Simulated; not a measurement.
Level of theory: DFT PBE, scalar-relativistic, plane waves, PAW. Cutoff 420 eV, Γ-centred meshes of about 0.25 Å⁻¹ or finer for metals and 0.3 Å⁻¹ for insulators (2π included), Gaussian smearing. No spin polarisation.

All energies are static (0 K, no zero-point motion).

Two relaxed structures of TaGe3Pt2:

A.

```yaml
crystal:
  lattice:
    - [6.09365, 0.00000, 0.00000]
    - [0.00000, 6.09365, 0.00000]
    - [0.00000, 0.00000, 6.09365]
  atoms:
    - { symbol: Ta, position: [0.50000, 0.50000, 0.50000] }
    - { symbol: Ta, position: [0.00000, 0.00000, 0.00000] }
    - { symbol: Ge, position: [0.00000, 0.50000, 0.00000] }
    - { symbol: Ge, position: [0.50000, 0.00000, 0.00000] }
    - { symbol: Ge, position: [0.00000, 0.50000, 0.50000] }
    - { symbol: Ge, position: [0.00000, 0.00000, 0.50000] }
    - { symbol: Ge, position: [0.50000, 0.00000, 0.50000] }
    - { symbol: Ge, position: [0.50000, 0.50000, 0.00000] }
    - { symbol: Pt, position: [0.75000, 0.75000, 0.25000] }
    - { symbol: Pt, position: [0.75000, 0.25000, 0.75000] }
    - { symbol: Pt, position: [0.25000, 0.75000, 0.75000] }
    - { symbol: Pt, position: [0.25000, 0.25000, 0.25000] }
```

B.

```yaml
crystal:
  lattice:
    - [3.71932, 0.00000, 0.00000]
    - [0.00000, 3.71932, 0.00000]
    - [0.00000, 0.00000, 7.41304]
  atoms:
    - { symbol: Ta, position: [0.00000, 0.00000, 0.00000] }
    - { symbol: Ge, position: [0.00000, 0.50000, 0.35183] }
    - { symbol: Ge, position: [0.50000, 0.00000, 0.64817] }
    - { symbol: Ge, position: [0.50000, 0.50000, 0.00000] }
    - { symbol: Pt, position: [0.00000, 0.50000, 0.70122] }
    - { symbol: Pt, position: [0.50000, 0.00000, 0.29878] }
```

Question: Which is lower in energy, and by how much?

Answer: A is lower, by 73 meV/atom. A has space group Pn-3m (No. 224), 18.9 Å³/atom and no gap on its mesh; B has space group P-4m2 (No. 115), 17.1 Å³/atom and no gap. Counting Ge atoms around Pt and Ta (those within 1.25 times the shortest such distance or 1.15 times the sum of covalent radii; a plus sign parts nearer from farther groups), A has Ta 6, Pt 6 and B has Ta 4+4, Pt 7. The lower one is the more open, so pressure narrows the difference. Both come from trial cells of a structure search, whose lowest cell (P-4m2, 19.0 Å³/atom) lies 69 meV/atom below the lower of the two.

Spin–orbit coupling, which can matter for Pt and Ta, is left out. Cells relaxed within their symmetry can be saddle points. Some types were kept out of the candidates beforehand, so the set may lack a known form.

Time and hardware: 3 of the runs behind this (PBE cell relaxation; inputs of 6 to 12 atoms) needed 1.9 to 2.6 min of wall time each, on one thread of Intel Xeon Platinum 8375C (Ice Lake). Launch command: `dft run input.yaml --threads 1 --pin off --max-ram 2560MiB --backend cpu --events-out ev --progress --plain --runs-dir out`. The hosts were shared, so the times are rough. The program was a development build.
